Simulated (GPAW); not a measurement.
# SiO (P1) in GPAW: convergence with k mesh

Aim: find how far k mesh must go before the results for SiO settle, at PBE. This setting moves, with any that are tied to it; all else stays.

Everything below comes from runs of GPAW 26.7.0. Logs are shortened: lines on timing, memory, paths and dates and some standing lists are left out, and cuts for length are marked. The log counts tension as positive stress, the text compression.

## Step 1: The cell of the first run

The typed cell holds 2 atoms: a = 2.807 Å, b = 2.807 Å, c = 2.807 Å, α = 90.00°, β = 90.00°, γ = 90.00°.

The cell was built by a generator and needn't be a form met in nature.

The cell isn't the ideal one: atoms moved at random, drawn with an rms of 0.1 Å.

## Step 2: With k mesh 2 × 2 × 2

run.py reads:

```python
from ase.dft.bandgap import bandgap
from ase.io import read, write
from ase.units import GPa
from gpaw import GPAW, PW, setup_paths

setup_paths.insert(0, '.')

atoms = read('POSCAR')

calc = GPAW(mode=PW(800),
            xc='PBE',
            kpts={'size': (2, 2, 2), 'gamma': True},
            occupations={'name': 'fermi-dirac', 'width': 0.05},
            setups={'O': 'jth', 'Si': 'jth'},
            nbands=-8,
            convergence={'density': 1e-05, 'energy': 1e-05},
            maxiter=100,
            txt='gpaw.txt')
atoms.calc = calc
energy = atoms.get_potential_energy()
forces = atoms.get_forces()
stress = atoms.get_stress()
calc.write('gs.gpw')
write('result.traj', atoms)
print(f'Energy: {energy:.6f} eV')
print('Forces (eV/A):')
print(forces.round(4))
print('Stress (GPa):', (stress / GPa).round(3))
print('Fermi level:', round(calc.get_fermi_level(), 4), 'eV')
print(f'Gap: {bandgap(calc)[0]:.4f} eV, direct: {bandgap(calc, direct=True)[0]:.4f} eV')
```

POSCAR reads:

```
SiO
1.0
    2.8069700000      0.0000000000      0.0000000000
    0.0000000000      2.8069700000      0.0000000000
    0.0000000000      0.0000000000      2.8069700000
Si O
1 1
Direct
    0.0157330000      0.0188040000      0.0221430000
    0.4859740000      0.4910670000      0.5318190000
```

Potentials or basis: JTH PAW 2.0, PBE, pw.

Command:

```sh
$ OMP_NUM_THREADS=1 python run.py
```

Run time: 4.5 s. Hardware: 1 thread of Arm Neoverse V1, shared host; peak memory 0.13 GiB.

What came out:

* Free energy: -10.0213 eV
* Pressure: -1.6 GPa
* Largest force: 0.627 eV/Å
* Band gap on the k mesh: 0.08 eV, direct

## Step 3: With k mesh 3 × 3 × 3

run.py, as its differences from that of step 2:

```diff
@@ -11,3 +11,3 @@
             xc='PBE',
-            kpts={'size': (2, 2, 2), 'gamma': True},
+            kpts={'size': (3, 3, 3), 'gamma': True},
             occupations={'name': 'fermi-dirac', 'width': 0.05},
```

POSCAR is that of step 2.

Potentials or basis: JTH PAW 2.0, PBE, pw.

Command:

```sh
$ OMP_NUM_THREADS=1 python run.py
```

It took 5.6 s on 1 thread of Arm Neoverse V1, shared host; peak memory 0.13 GiB.

Results:

```yaml
Free_energy: -10.4247 eV
Pressure: 1.7 GPa
Largest_force: 0.863 eV/Å
Band_gap_on_the_k_mesh: 2.69 eV, direct
```

## Step 4: With k mesh 4 × 4 × 4

run.py, as its differences from that of step 3:

```diff
@@ -11,3 +11,3 @@
             xc='PBE',
-            kpts={'size': (3, 3, 3), 'gamma': True},
+            kpts={'size': (4, 4, 4), 'gamma': True},
             occupations={'name': 'fermi-dirac', 'width': 0.05},
```

POSCAR is that of step 3.

Command:

```sh
$ OMP_NUM_THREADS=1 python run.py
```

Wall time 11 s (1 thread of Arm Neoverse V1, shared host); peak memory 0.14 GiB.

Results:

| Item | Value |
| --- | --- |
| Free energy | -10.4179 eV |
| Pressure | -0.4 GPa |
| Largest force | 0.803 eV/Å |
| Band gap on the k mesh | none (metal or under the smearing width) |

## Step 5: With k mesh 5 × 5 × 5

run.py, as its differences from that of step 4:

```diff
@@ -11,3 +11,3 @@
             xc='PBE',
-            kpts={'size': (4, 4, 4), 'gamma': True},
+            kpts={'size': (5, 5, 5), 'gamma': True},
             occupations={'name': 'fermi-dirac', 'width': 0.05},
```

POSCAR is that of step 4.

Command:

```sh
$ OMP_NUM_THREADS=1 python run.py
```

Run time: 18 s. Hardware: 1 thread of Arm Neoverse V1, shared host; peak memory 0.15 GiB.

Results (log left out):

| Item | Value |
| --- | --- |
| Free energy | -10.3951 eV |
| Pressure | 1.5 GPa |
| Largest force | 0.941 eV/Å |
| Band gap on the k mesh | 0.29 eV, indirect (least direct gap 1.70 eV) |

## Step 6: With k mesh 6 × 6 × 6

run.py, as its differences from that of step 5:

```diff
@@ -11,3 +11,3 @@
             xc='PBE',
-            kpts={'size': (5, 5, 5), 'gamma': True},
+            kpts={'size': (6, 6, 6), 'gamma': True},
             occupations={'name': 'fermi-dirac', 'width': 0.05},
```

POSCAR is that of step 5.

Potentials or basis: JTH PAW 2.0, PBE, pw.

Command:

```sh
$ OMP_NUM_THREADS=1 python run.py
```

Run time: 29 s. Hardware: 1 thread of Arm Neoverse V1, shared host; peak memory 0.17 GiB.

Results (log left out):

```
Free energy            : -10.4215 eV
Pressure               : 0.5 GPa
Largest force          : 0.886 eV/Å
Band gap on the k mesh : none (metal or under the smearing width)
```

## Step 7: With k mesh 7 × 7 × 7

run.py, as its differences from that of step 6:

```diff
@@ -11,3 +11,3 @@
             xc='PBE',
-            kpts={'size': (6, 6, 6), 'gamma': True},
+            kpts={'size': (7, 7, 7), 'gamma': True},
             occupations={'name': 'fermi-dirac', 'width': 0.05},
```

POSCAR is that of step 6.

Command:

```sh
$ OMP_NUM_THREADS=1 python run.py
```

Wall time 44 s (1 thread of Arm Neoverse V1, shared host); peak memory 0.2 GiB.

It converged, with:

| Item | Value |
| --- | --- |
| Free energy | -10.4300 eV |
| Pressure | -1.5 GPa |
| Largest force | 0.816 eV/Å |
| Band gap on the k mesh | none (metal or under the smearing width) |

## Step 8: With k mesh 9 × 9 × 9

run.py, as its differences from that of step 7:

```diff
@@ -11,3 +11,3 @@
             xc='PBE',
-            kpts={'size': (7, 7, 7), 'gamma': True},
+            kpts={'size': (9, 9, 9), 'gamma': True},
             occupations={'name': 'fermi-dirac', 'width': 0.05},
```

POSCAR is that of step 7.

Command:

```sh
$ OMP_NUM_THREADS=1 python run.py
```

Run time: 87 s. Hardware: 1 thread of Arm Neoverse V1, shared host; peak memory 0.28 GiB.

The run converged. Its results:

| Property | Result |
| --- | --- |
| Free energy | -10.4396 eV |
| Pressure | -0.6 GPa |
| Largest force | 0.853 eV/Å |
| Band gap on the k mesh | none (metal or under the smearing width) |

## Step 9: With k mesh 10 × 10 × 10

run.py, as its differences from that of step 8:

```diff
@@ -11,3 +11,3 @@
             xc='PBE',
-            kpts={'size': (9, 9, 9), 'gamma': True},
+            kpts={'size': (10, 10, 10), 'gamma': True},
             occupations={'name': 'fermi-dirac', 'width': 0.05},
```

POSCAR is that of step 8.

Potentials or basis: JTH PAW 2.0, PBE, pw.

Command:

```sh
$ OMP_NUM_THREADS=1 python run.py
```

gpaw.txt:

```text
__  _  _
 | _ |_)|_||  |
 |__||  | ||/\| - 26.7.0

Input parameters:
  mode=PW(ecut=800.0),
  convergence={'density': 1e-05, 'energy': 1e-05},
  kpts=MonkhorstPack(size=(10, 10, 10), gamma=True),
  maxiter=100,
  nbands=-8,
  occupations=Occupations(name='fermi-dirac', width=0.05),
  setups={'O': 'jth', 'Si': 'jth'},
  xc=XC(name='PBE')

Diagonalizing LCAO Hamiltonian
Converting LCAO to pw mode
   .------.
  /|      |
 * | O    |
 | .------.
 |/      /
 Si-----*

Atoms  # Å, Bohr magnetons
|   | symbol |        x |        y |        z |    initial magnetic moments |
|---|--------|----------|----------|----------|-----------------------------|
| 0 |     Si | 0.044162 | 0.052782 | 0.062155 | ( 0.0000,  0.0000,  0.0000) |
| 1 |      O | 1.364114 | 1.378410 | 1.492800 | ( 0.0000,  0.0000,  0.0000) |

Unit cell  # Å
| periodic |        x |        y |        z |  lengths |    angles |
|----------|----------|----------|----------|----------|-----------|
|      yes | 2.806970 | 0.000000 | 0.000000 | 2.806970 | 90.000000 |
|      yes | 0.000000 | 2.806970 | 0.000000 | 2.806970 | 90.000000 |
|      yes | 0.000000 | 0.000000 | 2.806970 | 2.806970 | 90.000000 |

Number of symmetries: 1
Symmetry operations  # r_c * U_cc + t_c -> r_c
|   | kind |            matrix            |
|---|------|------------------------------|
| 0 |  E   |  1, 0, 0,  0, 1, 0,  0, 0, 1 |

BZ-sampling:
  Number of BZ points: 1000
  Number of IBZ points: 504

  Monkhorst-Pack size: [10, 10, 10]
  Monkhorst-Pack shift: [0.05, 0.05, 0.05]

K-points  # in reciprocal-cell coordinates
|     |                                coordinates |     weight |
|-----|--------------------------------------------|------------|
|   0 | (  0.00000000,   0.00000000,   0.00000000) | 0.00100000 |
|   1 | (  0.00000000,   0.00000000,   0.10000000) | 0.00200000 |
|   2 | (  0.00000000,   0.00000000,   0.20000000) | 0.00200000 |
|   3 | (  0.00000000,   0.00000000,   0.30000000) | 0.00200000 |
|   4 | (  0.00000000,   0.00000000,   0.40000000) | 0.00200000 |
|   5 | (  0.00000000,   0.00000000,   0.50000000) | 0.00100000 |
|   6 | (  0.00000000,   0.10000000,  -0.40000000) | 0.00200000 |
|   7 | (  0.00000000,   0.10000000,  -0.30000000) | 0.00200000 |
|   8 | (  0.00000000,   0.10000000,  -0.20000000) | 0.00200000 |
|   9 | (  0.00000000,   0.10000000,  -0.10000000) | 0.00200000 |
| ... |                                            |            |
| 503 | (  0.50000000,   0.50000000,   0.50000000) | 0.00100000 |

Plane wave coefficients: 1153
Cutoff: 800.0 eV

Spin-components: 1 (collinear spins)
Bands:           13
Projectors:      8
Spin-degeneracy: 2
Datatype:        complex128

Parallelization:
  kpt:    1
  domain: 1
  band:   1

Density:
  Valence electrons: 10.0
  Components: 1
  Grid points: [20 20 20]
  Charge: 0.0  # |e|

Potential:
  Grid points: [20 20 20]

species:
  Si:
    name:    Silicon
    Z:       14.0
    valence: 4
    core:    10
    charge:  0.0  # [|e|]
    compensation charges:
      type: bessel
      rc: 0.85  # [Å]
      lmax: 2
    cutoffs:
      filter: 1.01  # [Å]
      core: 2.10  # [Å]
    projectors
    | kind |    occ | energy [eV] | rcut [Å] |
    |------|--------|-------------|----------|
    |   3s |  2.000 |     -10.813 |    1.010 |
    |    s |        |      40.817 |    1.010 |
    |   3p |  2.000 |      -4.081 |    1.010 |
    |    p |        |      61.226 |    1.010 |

    Using partial waves for Si as LCAO basis

  O:
    name:    Oxygen
    Z:       8.0
    valence: 6
    core:    2
    charge:  0.0  # [|e|]
    compensation charges:
      type: sinc
      rc: 0.64  # [Å]
      lmax: 2
    cutoffs:
      filter: 0.75  # [Å]
      core: 0.85  # [Å]
    projectors
    | kind |    occ | energy [eV] | rcut [Å] |
    |------|--------|-------------|----------|
    |   2s |  2.000 |     -23.962 |    0.749 |
    |    s |        |      27.211 |    0.749 |
    |   2p |  4.000 |      -9.031 |    0.749 |
    |    p |        |      27.211 |    0.749 |

    Using partial waves for O as LCAO basis

Reference energy: -9927.766023  # eV

eigensolver:
  PPCG
  Converge bands: occupied
  niter=2

density mixing:
  MSR1-Mixer
  Pratt-step length: 0.05
  Maximum mixing coefficient: 0.75
  Old densities: 10
  SVD Regularization: 0.005
  Good broyden scale: 1.0
  Trust region scale: 1.0
  Backstep threshold: 4.0
  History deletion threshold: 6.0
  Fourier metric: weight=20.0, sigma=0.015

occupation numbers:
  Fermi-Dirac:
    width: 0.0500  # eV

poisson solver:
  ecut: 6400.0  # eV

xc functional:
  name: PBE with 2 nearest neighbor stencil

convergence criteria:
- Maximum integral of absolute [dens]ity change: 1e-05 electrons / valence electron
- Maximum [total energy] change in last 3 cyles: 1e-05 eV / valence electron
- Maximum integral of absolute [eigenst]ate change: 4e-08 eV^2 / valence electron
maximum number of iterations: 100

SCF iterations
|iter     | |      energy | eigst |  dens |
|---------|-|-------------|-------|-------|
|iter:   1| |  -11.560359 | -0.20 |       |
|iter:   2| |  -11.181139 | -2.44 | -0.80 |
|iter:   3| |  -10.453745 | -1.74 | -0.88 |
|iter:   4| |  -10.440627 | -3.11 | -1.55 |
|iter:   5| |  -10.435624 | -3.33 | -1.74 |
|iter:   6| |  -10.435586 | -4.70 | -2.61 |
|iter:   7| |  -10.435609c| -5.14 | -3.02 |
|iter:   8| |  -10.435616c| -5.49 | -3.83 |
|iter:   9| |  -10.435617c| -5.81 | -4.59 |
|iter:  10| |  -10.435617c| -6.70 | -5.01c|
|iter:  11| |  -10.435617c| -7.89c| -5.50c|

Converged in 11 steps
Energy contributions relative to reference atoms: (reference = -9927.766023)

Energy contributions:
  Kinetic:           6.292072
  Coulomb:          -5.907156
  Zero:             -0.067541
  External:          0.000000
  Xc:              -10.751513
  Entropy:          -0.002957
  Spinorbit:         0.000000
  ----------------------------
  Free energy:     -10.437096
  Extrapolated:    -10.435617

dipole moment: (-7.844452, -7.734142, -7.594579)  # |e|*Ang

Fermi level: 7.606
Eigenvalues  # (at kpt = [0.000, 0.000, 0.000])
| band index |      eig [eV] | occ [0-2] |
|------------|---------------|-----------|
|          0 |       -12.153 |     2.000 |
|          1 |         0.820 |     2.000 |
|          2 |         4.421 |     2.000 |
|          3 |         4.438 |     2.000 |
|          4 |         4.463 |     2.000 |
|          5 |        13.702 |     0.000 |
|          6 |        13.761 |     0.000 |
|          7 |        15.906 |     0.000 |
|          8 |        15.977 |     0.000 |
|          9 |        15.989 |     0.000 |
|         10 |        27.435 |     0.000 |
|         11 |        27.448 |     0.000 |
|         12 |        27.481 |     0.000 |

No gap
No difference between direct/indirect transitions

Forces  # eV/Ang
|        x |        y |        z |
|----------|----------|----------|
|  0.60920 |  0.56840 | -0.19924 |  # Si   0
| -0.60928 | -0.56847 |  0.19926 |  # O    1

Stress tensor  # eV/Ang^3
|         x |         y |         z |
|-----------|-----------|-----------|
|  0.003263 |  0.004586 | -0.001584 |
|  0.004586 |  0.003394 | -0.001474 |
| -0.001584 | -0.001474 |  0.004003 |

# Writing to gs.gpw (mode='')
```

Run time: 2 min. Hardware: 1 thread of Arm Neoverse V1, shared host; peak memory 0.34 GiB.

Results:

| Property | Result |
| --- | --- |
| Free energy | -10.4371 eV |
| Pressure | -0.6 GPa |
| Largest force | 0.857 eV/Å |
| Band gap on the k mesh | none (metal or under the smearing width) |

## Step 10: Summary

```tsv
k mesh	energy less the tightest run, at zero smearing (meV/atom)	pressure (GPa)	largest force (eV/Å)	gap on the mesh (eV)	SCF cycles	CPU time (s)	peak memory (GiB)
2 × 2 × 2	214.78	-1.56	0.627	0.085	12	4.5	0.13
3 × 3 × 3	5.47	1.69	0.863	2.690	11	5.6	0.13
4 × 4 × 4	11.04	-0.42	0.803	0.000	10	11	0.14
5 × 5 × 5	20.93	1.47	0.941	0.293	12	18	0.15
6 × 6 × 6	8.21	0.49	0.886	0.000	11	29	0.17
7 × 7 × 7	5.22	-1.48	0.816	0.000	11	44	0.2
9 × 9 × 9	-1.41	-0.62	0.853	0.000	11	87	0.28
10 × 10 × 10	0.00	-0.57	0.857	0.000	11	120	0.34
```

Against the tightest run, the pressure stays within 0.1 GPa from 9 × 9 × 9 on; the largest force stays within 0.005 eV/Å from 9 × 9 × 9 on; the gap on the mesh stays within 0.01 eV from 6 × 6 × 6 on. Not settled before the last step: the energy (to 1 meV/atom). Meshes of other sizes hit other points, so gaps and Fermi surfaces needn't settle smoothly. The tightest run that finished is the yardstick and may itself not be fully converged.

Caveats: the program truncates these outside data sets.
